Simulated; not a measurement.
# OH on Pb(111): change of the work function, part 3 of 5

Aim: the work function of Pb(111) at several coverages of OH (fcc site), and the dipole that each adsorbate carries.

Plane-wave DFT, PBE-D3(BJ), built-in PAW.

So far, work function, upper face (eV): step 2 (the clean slab) 3.77; step 3 (18 atoms, coverage 0.25 ML, cell 2x2) 3.38.

**4. The covered slab, k-mesh 5×5×1, coverage 0.5 ML**

System of this step: OH/Pb(111). The cell holds 20 atoms: 16 Pb, 2 O and 2 H. Its edges and angles: a = 7.000 Å, b = 7.000 Å, c = 28.151 Å, α = 90.0°, β = 90.0°, γ = 60.0°. Vacuum lies along c.

Another coverage, to see how the dipoles act on each other as their distance changes.

Input file input.yaml:

```yaml
crystal:
  lattice:
    - [7.0003571338, 1.0e-10, 0.0]
    - [3.5001785668, 6.0624871134, 0.0]
    - [0.0, 0.0, 28.1511403637]
  atoms:
    - { symbol: Pb, position: [0.0, 0.0, 0.3197028569] }
    - { symbol: Pb, position: [0.1666666667, 0.1666666667, 0.4212221487] }
    - { symbol: Pb, position: [0.3333333333, 0.3333333333, 0.5242585774] }
    - { symbol: Pb, position: [0.0, 0.0, 0.6227215079] }
    - { symbol: Pb, position: [0.0, 0.5, 0.3197028569] }
    - { symbol: Pb, position: [0.1666666667, 0.6666666667, 0.4212221487] }
    - { symbol: Pb, position: [0.3333333333, 0.8333333333, 0.5242585774] }
    - { symbol: Pb, position: [0.0, 0.5, 0.6227215079] }
    - { symbol: Pb, position: [0.5, 0.0, 0.3197028569] }
    - { symbol: Pb, position: [0.6666666667, 0.1666666667, 0.4212221487] }
    - { symbol: Pb, position: [0.8333333333, 0.3333333333, 0.5242585774] }
    - { symbol: Pb, position: [0.5, 0.0, 0.6227215079] }
    - { symbol: Pb, position: [0.5, 0.5, 0.3197028569] }
    - { symbol: Pb, position: [0.6666666667, 0.6666666667, 0.4212221487] }
    - { symbol: Pb, position: [0.8333333333, 0.8333333333, 0.5242585774] }
    - { symbol: Pb, position: [0.5, 0.5, 0.6227215079] }
    - { symbol: O, position: [0.1666666667, 0.1666666667, 0.6454850542] }
    - { symbol: O, position: [0.6666666667, 0.1666666667, 0.6454850542] }
    - { symbol: H, position: [0.1666666667, 0.1666666667, 0.6802971431] }
    - { symbol: H, position: [0.6666666667, 0.1666666667, 0.6802971431] }
kpoints:
  mp_grid: { grid: [5, 5, 1] }
hamiltonian:
  xc: pbe
  dispersion: d3bj
scf:
  occupations: { method: fermi_dirac, width: 0.1 }
  convergence: { dr2_threshold: 1.0e-08 }
efield:
  axis: 3
  dipole_correction: true
  ramp_position: 0.97
  ramp_width: 0.06
relax:
  f_tol: 0.02
  max_steps: 60
  constraints: [{ sites: [0, 1, 4, 5, 8, 9, 12, 13] }]
output:
  bader: true
  dos: { projected: true, e_range: [-8, 4] }
  write_potential: true
  write_density: true
  volumetric_format: npy
```

Launch:

```console
> dft run input.yaml --threads 4 --pin off --max-ram 12288MiB --backend cpu --events-out ev --progress --plain --runs-dir out
```

Numbers of over 12 decimals in the logs are rounded to 6 here.

What it wrote:

```text
[...]
Crystal: 20 atoms, lattice volume = 1194.722 Å³
Basis set: ecut = 420 eV, 23357 PW (Γ), exchange–correlation on 96×96×384 points (8 copies of the dense FFT grid, shifted against one another)
Bands: 143, of which v1, the nominal top of the filled ones, is band 119 counted from 1 (118 counted from 0)
Symmetry: 4 space group operations
[...]
k-points: 9 of 25 (time reversal used)
[...]
SCF iter   1: F=—  HF=-191668.362924 eV  |F-HF|=—  |Δ(HF+E_count)|=         —  Δρ=1.91e-3  dr2=4.73e-1  ethr=1.77e-3  p=0.305 e·Å  D=4.62e-2 V/Å  ΔV_dip=-1.30 eV  dr2_dipole=2.24e-1  V_vac-E_F(+/−)=2.41/3.71 eV  ⟨swp⟩=9.0  Hψ=6693  notcnv=0  defer=2
[...]
SCF iter   9: F=-191668.347190 eV  HF=-191668.347190 eV  |F-HF|=2.82e-9  |Δ(HF+E_count)|=   3.09e-8  Δρ=3.70e-7  dr2=2.47e-9  ethr=4.20e-12  p=0.266 e·Å  D=4.03e-2 V/Å  ΔV_dip=-1.14 eV  dr2_dipole=7.72e-11  V_vac-E_F(+/−)=2.56/3.70 eV  ⟨swp⟩=16.4  Hψ=10583  notcnv=0
SCF 1 converged in 9 iterations: F = -191668.347190 eV  dr2 = 2.47e-9
[...]
relax step   1: F+E_penalty+E_count = -191668.34719024 eV  Δ(F+E_penalty+E_count) = +0.000e0 eV  max|allowed force component| = 3.958e0 eV/Å  Δτ_max = 0.0000 Å  (9 SCF iters, accepted)
[...]
SCF iter   9: F=-191670.902660 eV  HF=-191670.902660 eV  |F-HF|=1.32e-8  |Δ(HF+E_count)|=   3.58e-8  Δρ=3.80e-7  dr2=2.12e-9  ethr=4.20e-12  p=0.267 e·Å  D=4.05e-2 V/Å  ΔV_dip=-1.14 eV  dr2_dipole=6.29e-11  V_vac-E_F(+/−)=2.57/3.71 eV  ⟨swp⟩=15.4  Hψ=10030  notcnv=0
SCF 2 converged in 9 iterations: F = -191670.902660 eV  dr2 = 2.12e-9
relax step   2: F+E_penalty+E_count = -191670.90265952 eV  Δ(F+E_penalty+E_count) = -2.555e0 eV  max|allowed force component| = 1.640e0 eV/Å  Δτ_max = 0.1946 Å  (9 SCF iters, accepted)
[...]
SCF iter   9: F=-191671.867595 eV  HF=-191671.867595 eV  |F-HF|=9.37e-9  |Δ(HF+E_count)|=   4.94e-8  Δρ=4.24e-7  dr2=2.27e-9  ethr=4.20e-12  p=0.234 e·Å  D=3.54e-2 V/Å  ΔV_dip=-1.00 eV  dr2_dipole=1.06e-10  V_vac-E_F(+/−)=2.74/3.74 eV  ⟨swp⟩=16.0  Hψ=10269  notcnv=0
SCF 3 converged in 9 iterations: F = -191671.867595 eV  dr2 = 2.27e-9
relax step   3: F+E_penalty+E_count = -191671.86759456 eV  Δ(F+E_penalty+E_count) = -9.649e-1 eV  max|allowed force component| = 6.412e-1 eV/Å  Δτ_max = 0.1946 Å  (9 SCF iters, accepted)
[... from here on, the SCF cycles and remarks between the steps are left out ...]
relax step   4: F+E_penalty+E_count = -191672.22665021 eV  Δ(F+E_penalty+E_count) = -3.591e-1 eV  max|allowed force component| = 4.527e-1 eV/Å  Δτ_max = 0.1950 Å  (9 SCF iters, accepted)
relax step   5: F+E_penalty+E_count = -191672.37328740 eV  Δ(F+E_penalty+E_count) = -1.466e-1 eV  max|allowed force component| = 2.720e-1 eV/Å  Δτ_max = 0.2000 Å  (9 SCF iters, accepted)
relax step   6: F+E_penalty+E_count = -191672.43988135 eV  Δ(F+E_penalty+E_count) = -6.659e-2 eV  max|allowed force component| = 5.709e-2 eV/Å  Δτ_max = 0.2000 Å  (8 SCF iters, accepted)
relax step   7: F+E_penalty+E_count = -191672.44592763 eV  Δ(F+E_penalty+E_count) = -6.046e-3 eV  max|allowed force component| = 4.715e-2 eV/Å  Δτ_max = 0.0670 Å  (8 SCF iters, accepted)
relax step   8: F+E_penalty+E_count = -191672.44900205 eV  Δ(F+E_penalty+E_count) = -3.074e-3 eV  max|allowed force component| = 1.124e-2 eV/Å  Δτ_max = 0.0389 Å  (7 SCF iters, accepted)
relax step   9: F+E_penalty+E_count = -191672.44964058 eV  Δ(F+E_penalty+E_count) = -6.385e-4 eV  max|allowed force component| = 1.776e-2 eV/Å  Δτ_max = 0.0226 Å  (7 SCF iters, accepted)
relax step  10: F+E_penalty+E_count = -191672.44895996 eV  Δ(F+E_penalty+E_count) = +6.806e-4 eV  max|allowed force component| = 7.528e-2 eV/Å  Δτ_max = 0.0455 Å  (8 SCF iters, rejected (line search))
relax step  11: F+E_penalty+E_count = -191672.44990142 eV  Δ(F+E_penalty+E_count) = -2.608e-4 eV  max|allowed force component| = 2.275e-2 eV/Å  Δτ_max = 0.0213 Å  (7 SCF iters, accepted)
SCF iter   1: F=—  HF=-191672.449360 eV  |F-HF|=—  |Δ(HF+E_count)|=         —  Δρ=5.45e-5  dr2=1.27e-5  ethr=7.60e-8  p=0.163 e·Å  D=2.48e-2 V/Å  ΔV_dip=-0.70 eV  dr2_dipole=9.79e-7  V_vac-E_F(+/−)=3.09/3.78 eV  ⟨swp⟩=3.1  Hψ=3449  notcnv=0
[...]
SCF iter   4: F=-191672.449917 eV  HF=-191672.449917 eV  |F-HF|=3.96e-9  |Δ(HF+E_count)|=   6.78e-9  Δρ=7.68e-7  dr2=5.74e-9  ethr=4.20e-12  p=0.163 e·Å  D=2.47e-2 V/Å  ΔV_dip=-0.70 eV  dr2_dipole=2.20e-11  V_vac-E_F(+/−)=3.09/3.78 eV  ⟨swp⟩=10.6  Hψ=10230  notcnv=0
SCF 12 converged in 4 iterations: F = -191672.449917 eV  dr2 = 5.74e-9
relax step  12: F+E_penalty+E_count = -191672.44991662 eV  Δ(F+E_penalty+E_count) = -1.520e-5 eV  max|allowed force component| = 1.732e-2 eV/Å  Δτ_max = 0.0023 Å  (4 SCF iters, accepted)
[...]
SCF converged after 4 iterations
Free energy (F): -191672.449917 eV
[...]
Internal energy: -191672.159769 eV  (E = F + TS)
E sigma→0 (E₀):  -191672.304843 eV
Entropy (-TS):   -0.290147 eV (-14.507 meV/atom)
Fermi energy:    2.574166 eV
Dipole field:    D = 0.024730 V/Å  (p = 0.163282 e·Å, saw-weighted, corrected)
Work function:   Φ+ = 3.0863 eV   Φ− = 3.7825 eV
[...]
--- Forces (eV/Å), atoms counted from 1 ---
  atom   1  Pb    -0.00000000     0.04344734     0.15498500
  atom   2  Pb    -0.00000000     0.06492859    -0.16387518
  atom   3  Pb    -0.00000000     0.00091901    -0.00107284
  atom   4  Pb     0.00000000    -0.00146331    -0.00109711
  atom   5  Pb     0.00000000    -0.05862209     0.12001296
  atom   6  Pb     0.00000000    -0.04914126    -0.10994659
  atom   7  Pb    -0.00000000     0.00028281     0.00018536
  atom   8  Pb    -0.00000000     0.00087646    -0.00004757
  atom   9  Pb    -0.00000000     0.04344734     0.15498500
  atom  10  Pb    -0.00000000     0.06492859    -0.16387518
  atom  11  Pb    -0.00000000     0.00091901    -0.00107284
  atom  12  Pb     0.00000000    -0.00146331    -0.00109711
  atom  13  Pb     0.00000000    -0.05862209     0.12001296
  atom  14  Pb     0.00000000    -0.04914126    -0.10994659
  atom  15  Pb    -0.00000000     0.00028281     0.00018536
  atom  16  Pb    -0.00000000     0.00087646    -0.00004757
  atom  17  O      0.00000000    -0.00077878     0.01732462
  atom  18  O      0.00000000    -0.00077878     0.01732462
  atom  19  H      0.00000000    -0.00050041    -0.01643939
  atom  20  H      0.00000000    -0.00050041    -0.01643939
  max |Σ_I F_I| component: 1.03e-4 eV/Å
--- Band table (eV; the first three rows and the last of 9) ---
  k-point 0: bands = [... 115 lower, 0.6465, 1.2470, 1.5560, 3.4288, 3.5416, 3.5845, 3.6543, 3.9675, ... 20 higher]
  k-point 1: bands = [... 115 lower, 1.3582, 1.6415, 2.0073, 2.5917, 3.0085, 3.1124, 3.7752, 3.9117, ... 20 higher]
  k-point 2: bands = [... 115 lower, 1.9212, 2.1523, 2.1694, 2.4126, 2.6724, 2.9960, 3.2234, 3.3350, ... 20 higher]
  k-point 8: bands = [... 115 lower, 1.9774, 2.2041, 2.2857, 2.6162, 2.6322, 2.8257, 2.9601, 3.1918, ... 20 higher]
--- Relaxed structure (12 steps of the walk, 11 accepted, 0 SCFs on fresh bases) ---
  F+E_penalty+E_count = -191672.44991662 eV   max|allowed force component| = 1.732e-2 eV/Å
  atoms:
    - { symbol: Pb, position: [-6.245004512870271e-18, 0.0, 0.3197028569] }
    - { symbol: Pb, position: [0.166667, 0.1666666667, 0.421222] }
    - { symbol: Pb, position: [0.331532, 0.336936, 0.525474] }
    - { symbol: Pb, position: [-0.00224145, 0.00448291, 0.627179] }
    - { symbol: Pb, position: [-2.7755575615628914e-17, 0.5, 0.3197028569] }
    - { symbol: Pb, position: [0.166667, 0.666667, 0.421222] }
    - { symbol: Pb, position: [0.332857, 0.834287, 0.520630] }
    - { symbol: Pb, position: [-0.00907538, 0.518151, 0.623442] }
    - { symbol: Pb, position: [0.5, 0.0, 0.3197028569] }
    - { symbol: Pb, position: [0.666667, 0.1666666667, 0.421222] }
    - { symbol: Pb, position: [0.831532, 0.336936, 0.525474] }
    - { symbol: Pb, position: [0.497759, 0.00448291, 0.627179] }
    - { symbol: Pb, position: [0.500000, 0.500000, 0.3197028569] }
    - { symbol: Pb, position: [0.666667, 0.666667, 0.421222] }
    - { symbol: Pb, position: [0.832857, 0.834287, 0.520630] }
    - { symbol: Pb, position: [0.490925, 0.518151, 0.623442] }
    - { symbol: O, position: [0.163637, 0.172727, 0.679227] }
    - { symbol: O, position: [0.663637, 0.172727, 0.679227] }
    - { symbol: H, position: [0.166610, 0.166781, 0.713855] }
    - { symbol: H, position: [0.666610, 0.166781, 0.713855] }
--- Bader charges: 20 sites ---
  site symbol  charge [e]  shift [e]
     0     Pb      0.0047     0.0000
     1     Pb      0.0034     0.0000
     2     Pb     -0.0047     0.0000
     3     Pb      0.5261     0.0001
     4     Pb     -0.0012     0.0000
     5     Pb      0.0130     0.0000
     6     Pb     -0.0700     0.0000
     7     Pb      0.1986     0.0000
     8     Pb      0.0047     0.0000
     9     Pb      0.0034     0.0000
    10     Pb     -0.0047     0.0000
    11     Pb      0.5261     0.0001
    12     Pb     -0.0012     0.0000
    13     Pb      0.0130     0.0000
    14     Pb     -0.0700     0.0000
    15     Pb      0.1986     0.0000
    16      O     -1.1882     0.0013
    17      O     -1.1882     0.0013
    18      H      0.5184     0.0012
    19      H      0.5184     0.0012
  estimated error of the sums over rays = 2.0e-4 e
```

The job ended after 10 min (4 threads of Arm Neoverse V2, shared host; peak memory 4.1 GiB; 40 min of CPU time).

Step by step:

```csv
step,energy less that of the first step (eV),largest force component (eV/Å)
1,0.0000,3.9583
2,-2.5555,1.6400
3,-3.5204,0.6412
4,-3.8795,0.4527
5,-4.0261,0.2720
6,-4.0927,0.0571
7,-4.0987,0.0471
8,-4.1018,0.0112
9,-4.1025,0.0178
10,-4.1018,0.0753
11,-4.1027,0.0228
12,-4.1027,0.0173
```

Relaxation step 10 was tried and not accepted.

The run keeps the 4 symmetry operations that it works with, so distortions that break them were not tested.

The atoms that moved most (Å):

```csv
atom,dx,dy,dz,length
O18,0.000,0.037,0.950,0.951
O17,0.000,0.037,0.950,0.951
H20,0.000,0.001,0.945,0.945
H19,0.000,0.001,0.945,0.945
Pb4,0.000,0.027,0.125,0.128
Pb12,0.000,0.027,0.125,0.128
Pb16,0.000,0.110,0.020,0.112
Pb8,0.000,0.110,0.020,0.112
```

The relaxed structure:

```xyz
20
Lattice="7.0004 0.0000 0.0000 3.5002 6.0625 0.0000 0.0000 0.0000 28.1511" Properties=species:S:1:pos:R:3
Pb    0.0000    0.0000    9.0000
Pb    1.7501    1.0104   11.8579
Pb    3.5002    2.0427   14.7927
Pb    0.0000    0.0272   17.6558
Pb    1.7501    3.0312    9.0000
Pb    3.5002    4.0417   11.8579
Pb    5.2503    5.0579   14.6563
Pb    1.7501    3.1413   17.5506
Pb    3.5002    0.0000    9.0000
Pb    5.2503    1.0104   11.8579
Pb    7.0004    2.0427   14.7927
Pb    3.5002    0.0272   17.6558
Pb    5.2503    3.0312    9.0000
Pb    7.0004    4.0417   11.8579
Pb    8.7504    5.0579   14.6563
Pb    5.2503    3.1413   17.5506
O     1.7501    1.0472   19.1210
O     5.2503    1.0472   19.1210
H     1.7501    1.0111   20.0958
H     5.2503    1.0111   20.0958
```

This step gave:

| Quantity | Value |
| --- | --- |
| energy at zero smearing | -191672.3048 eV |
| work function, upper face | 3.086 eV |
| work function, lower face | 3.782 eV |
| dipole along the normal | 0.1633 e·Å |
| step between the vacuum levels | -0.6962 eV |

The density of states has structure finer than the step of the table below, so its rows give means over 0.25 eV, whole bins alone (the curve runs from -8 to 1.98 eV). Peaks (eV: height): -7.580: 25.4, -6.860: 25.5, -6.590: 18.7, -3.760: 21.8, -0.600: 22.8, 0.030: 21.0, 0.390: 19.1.

Table of density of states by energy, zero at the Fermi level; means over each step:

```csv
energy (eV),density of states (states/eV a cell)
-7.75,6.75
-7.50,13.9
-7.25,7.67
-7.00,12.0
-6.75,5.04
-6.50,8.82
-6.25,4.12
-6.00,2.00
-5.75,0
-5.50,0
-5.25,0
-5.00,0
-4.75,0
-4.50,0
-4.25,0.412
-4.00,7.50
-3.75,10.7
-3.50,8.87
-3.25,8.03
-3.00,4.71
-2.75,5.74
-2.50,11.8
-2.25,11.0
-2.00,13.0
-1.75,11.3
-1.50,10.7
-1.25,8.23
-1.00,6.99
-0.75,8.25
-0.50,10.8
-0.25,6.61
0.00,8.79
0.25,7.97
0.50,9.05
0.75,9.40
1.00,9.95
1.25,10.3
1.50,12.0
1.75,13.2
```

Projected DOS per atom over height of the atomic layer and energy from the Fermi level. Layers: Pb4 Pb4 Pb4 Pb4 O2 H2 from below.

Ten even steps from '0' (0.00 states/eV) to '9' (3.04 states/eV), each cell a mean:
```
222200
222200
211100
211100
111100
211100
111100
221100
222100
222110
111000
010060
000190
000030
000000
000000
000000
000010
000140
221000
222110
111110
```
Columns: height of the atomic layer (Å) from 9 to 20.1 (not evenly spaced); rows upwards: energy from the Fermi level (eV) from -7.96 to 1.95.

The relaxation took 12 steps and lowered the energy by 4.1 eV; the largest force on the free atoms ends at 0.017 eV/Å.

The covered face has 3.09 eV, -0.69 eV against the clean one; the bare back face has moved by +0.02 eV, a measure of how thin the slab is.

**5. The covered slab, k-mesh 10×10×1, coverage 1 ML**

System of this step: OH/Pb(111). The cell holds 6 atoms: 4 Pb, 1 O and 1 H. Its edges and angles: a = 3.500 Å, b = 3.500 Å, c = 28.151 Å, α = 90.0°, β = 90.0°, γ = 60.0°. Vacuum lies along c.

Another coverage, to see how the dipoles act on each other as their distance changes.

input.yaml, the sections that differ from step 4:

```yaml
crystal:
  lattice:
    - [3.5001785669, 0.0, 0.0]
    - [1.7500892834, 3.0312435567, 0.0]
    - [0.0, 0.0, 28.1511403637]
  atoms:
    - { symbol: Pb, position: [0.0, 0.0, 0.3197028569] }
    - { symbol: Pb, position: [0.3333333333, 0.3333333333, 0.4212221487] }
    - { symbol: Pb, position: [0.6666666667, 0.6666666667, 0.5242585774] }
    - { symbol: Pb, position: [0.0, 0.0, 0.6227215079] }
    - { symbol: O, position: [0.3333333333, 0.3333333333, 0.6454850542] }
    - { symbol: H, position: [0.3333333333, 0.3333333333, 0.6802971431] }
kpoints:
  mp_grid: { grid: [10, 10, 1] }
relax:
  f_tol: 0.02
  max_steps: 60
  constraints: [{ sites: [0, 1] }]
output:
  bader: true
  write_potential: true
  write_density: true
  volumetric_format: npy
# hamiltonian, scf, efield: as in step 4
```

What it wrote:

```text
[...]
Crystal: 6 atoms, lattice volume = 298.681 Å³
Basis set: ecut = 420 eV, 5837 PW (Γ), exchange–correlation on 48×48×384 points (8 copies of the dense FFT grid, shifted against one another)
Bands: 38, of which v1, the nominal top of the filled ones, is band 32 counted from 1 (31 counted from 0)
Symmetry: 6 space group operations
[...]
- { symbol: O, position: [0.333333, 0.333333, 0.683143] }
    - { symbol: H, position: [0.333333, 0.333333, 0.717750] }
--- Bader charges: 6 sites ---
  site symbol  charge [e]  shift [e]
     0     Pb     -0.0002     0.0000
     1     Pb      0.0198     0.0000
     2     Pb     -0.0685     0.0000
     3     Pb      0.7136     0.0001
     4      O     -1.1789     0.0013
     5      H      0.5141     0.0012
  estimated error of the sums over rays = 1.5e-4 e
[key lines of the parts left out:]
SCF converged after 5 iterations
Free energy (F): -48209.669744 eV
Fermi energy:    2.830940 eV
Dipole field:    D = 0.047490 V/Å  (p = 0.078388 e·Å, saw-weighted, corrected)
Work function:   Φ+ = 2.5578 eV   Φ− = 3.8947 eV
```

It took 37 s on 4 threads; peak memory 0.64 GiB; 2.4 min of CPU time.

Step by step:

```csv
step,energy less that of the first step (eV),largest force component (eV/Å)
1,0.0000,4.1981
2,-1.2985,2.7283
3,-2.0511,0.9763
4,-2.2214,0.3522
5,-2.2962,0.1664
6,-2.3345,0.0979
7,-2.3439,0.0828
8,-2.3440,0.0741
9,-2.3441,0.0002
```

The run keeps the 6 symmetry operations that it works with, so distortions that break them were not tested.

The atoms that moved most (Å):

```csv
atom,dx,dy,dz,length
O5,0.000,0.000,1.060,1.060
H6,0.000,0.000,1.054,1.054
Pb4,0.000,0.000,0.207,0.207
Pb3,0.000,0.000,-0.053,0.053
```

Final coordinates:

```xyz
6
Lattice="3.5002 0.0000 0.0000 1.7501 3.0312 0.0000 0.0000 0.0000 28.1511" Properties=species:S:1:pos:R:3
Pb    0.0000    0.0000    9.0000
Pb    1.7501    1.0104   11.8579
Pb    3.5002    2.0208   14.7055
Pb    0.0000    0.0000   17.7370
O     1.7501    1.0104   19.2312
H     1.7501    1.0104   20.2055
```

Running mean over 2.858 Å of the planar mean; the ramp of the sawtooth is left out. Table of electron's electrostatic potential energy less the Fermi level by z:

```csv
z (Å),electron's electrostatic potential energy less the Fermi level (eV)
4,3.89
5,3.88
6,3.73
7,2.02
8,-3.13
9,-5.33
10,-5.44
11,-5.44
12,-5.43
13,-5.48
14,-5.44
15,-5.32
16,-4.65
17,-5.24
18,-6.57
19,-4.15
20,0.123
21,1.91
22,2.47
23,2.55
24,2.56
25,2.56
```

The relaxation took 9 steps and lowered the energy by 2.3 eV; the largest force on the free atoms ends at 1.6e-4 eV/Å.

The covered face has 2.56 eV, -1.22 eV against the clean one; the bare back face has moved by +0.13 eV, a measure of how thin the slab is.

**6. Work function against coverage**

This step: plane-wave DFT, PBE-D3(BJ), built-in PAW; work function against coverage.

The runs are now put side by side.

This step gave:

```
work function of the clean face     : 3.774 eV
largest change of the work function : -1.216 eV
```

The work function of the covered face by coverage:

```csv
coverage (adsorbates/nm²),work function of the covered face (eV)
0.00,3.77
2.36,3.38
4.71,3.09
9.43,2.56
```

The dipole per adsorbate comes from the change of the cell's dipole. Coverage, by row:

```csv
coverage (1/nm²),coverage (ML),work function (eV),change (eV),"dipole per adsorbate, positive end outwards (debye)",mean height of the added atoms over the highest substrate atom (Å)
2.356,0.25,3.38,-0.3945,0.433,1.958
4.713,0.5,3.086,-0.688,0.398,1.953
9.425,1,2.558,-1.216,0.379,1.981
```

(Continued in part 4 of 5.)

[Logs are printed without paths, hosts, clocks, repeated set-up lines and the standing remarks that a program may print on its own settings, such as how far it seeks lower states.]

[Hosts, paths, dates, database ids (printed as entryN), source tags and the programs' standing remarks are cut or masked in the printed files.]

[Maps of the electrostatic potential energy from the program leave out the sawtooth potential of an applied field or a dipole correction, so their vacuum need not be flat; planar profiles and work functions include it.]

[The density of states shown here was stored with 400 of the rows of the run's finer table, so its peaks can read low, often by over a quarter, or be missed, and its means over a window can be off by a tenth or more.]
